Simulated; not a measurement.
**Energy ranking of Er5Br structures**

Computed with DFT PBE, scalar-relativistic, plane waves, PAW, and for the lanthanide a 4f-in-core norm-conserving potential. Settings: cutoff 770 eV, Γ-centred meshes spaced at most about 0.3 Å⁻¹, and about 0.25 Å⁻¹ or finer for metals (2π included), Gaussian smearing. No spin polarisation.

Energies over the elements count from the elements' standard structures at the same level, with no fitted energy shifts. The references include crystalline Br.

All energies are static (0 K, no zero-point motion). Only the structures computed here compete, so a lower one can exist. The reference form of Br is held partly by dispersion forces, which this level lacks.

Invented guesses were relaxed alike, and ends that match in structure were merged. ΔE counts from the first row. Coordination counts Er atoms around Br (those within 1.25 times the shortest such distance or 1.15 times the sum of covalent radii, 1.27 where that leaves under three; a plus sign parts nearer from farther groups; the shortest distance is added where it exceeds 1.18 times the sum of covalent radii). The ends were matched against large subsets of the Crystallography Open Database and the Materials Project, so a missing match doesn't prove that a structure is unreported.

```tsv
#	reached from	type and space group	atoms	Å³/atom	coordination	ΔE (meV/atom)	gap on mesh (eV)	in databases
1	random cell	P6/mmm (No. 191)	6	30.8	Br 8	0	0.00	no match
2	DyCu5 type (F-43m)	F-43m (No. 216)	6	32.7	Br 16 from 3.8 Å	76	0.00	no match
3	NdZn5 type (P6/mmm)	P6/mmm (No. 191)	6	35.1	Br 6+12 from 3.7 Å	276	0.00	no match
```

The lowest: Space group P6/mmm (No. 191), hexagonal, a = 5.852 Å, c = 6.236 Å. Er on a site of symmetry -6m2 has 2 Er at 3.12 Å, 3 Er at 3.38 Å and 3 Br at 3.38 Å; Er on a second site of symmetry -6m2 has 2 Er at 3.12 Å and 6 Er at 3.38 Å; around Er on a site of symmetry 6/mmm lie 2 Br at 3.12 Å and 6 Er at 3.38 Å; around Br lie 2 Er at 3.12 Å and 6 Er at 3.38 Å. Its energy over the elements is +0.20 eV/atom. A positive value: parting into the elements would lower its energy. An observed structure of this formula, if there is one, may be missing.

```xyz
6
Lattice="5.8525 0.0000 0.0000 -2.9262 5.0684 0.0000 0.0000 0.0000 6.2358" Properties=species:S:1:pos:R:3 pbc="T T T"
Er    0.0000    3.3789    0.0000
Er    2.9262    1.6895    0.0000
Er    0.0000    3.3789    3.1179
Er    2.9262    1.6895    3.1179
Er    0.0000    0.0000    3.1179
Br    0.0000    0.0000    0.0000
```

The second: Space group F-43m (No. 216), cubic, a = 9.224 Å. Er on a site of symmetry 3m is surrounded by 6 Er at 3.20–3.33 Å, 3 Er at 3.82 Å and 3 Br at 3.83 Å; Er on a site of symmetry -43m is surrounded by 12 Er at 3.82 Å and 4 Br at 3.99 Å; Br has 16 Er at 3.83–3.99 Å. Counting Er atoms around Br, the first has Br 8 and the second has Br 16 from 3.8 Å. Cells relaxed within their symmetry can be saddle points.

```yaml
crystal:
  lattice:
    - [0.00000, 4.61224, 4.61224]
    - [4.61224, 0.00000, 4.61224]
    - [4.61224, 4.61224, 0.00000]
  atoms:
    - { symbol: Er, position: [0.62256, 0.62256, 0.62256] }
    - { symbol: Er, position: [0.13232, 0.62256, 0.62256] }
    - { symbol: Er, position: [0.62256, 0.62256, 0.13232] }
    - { symbol: Er, position: [0.62256, 0.13232, 0.62256] }
    - { symbol: Er, position: [0.25000, 0.25000, 0.25000] }
    - { symbol: Br, position: [0.00000, 0.00000, 0.00000] }
```

Some types were kept out of the candidates beforehand, so the set may lack a known form.

The lanthanide is trivalent by construction, without f bands, f moments or other valences. The reference runs of the other elements, and any phases without the lanthanide, used 420 eV, which shifts energies against them by under 10 meV/atom. The lanthanide's reference is the lowest of its hcp, dhcp and fcc cells.
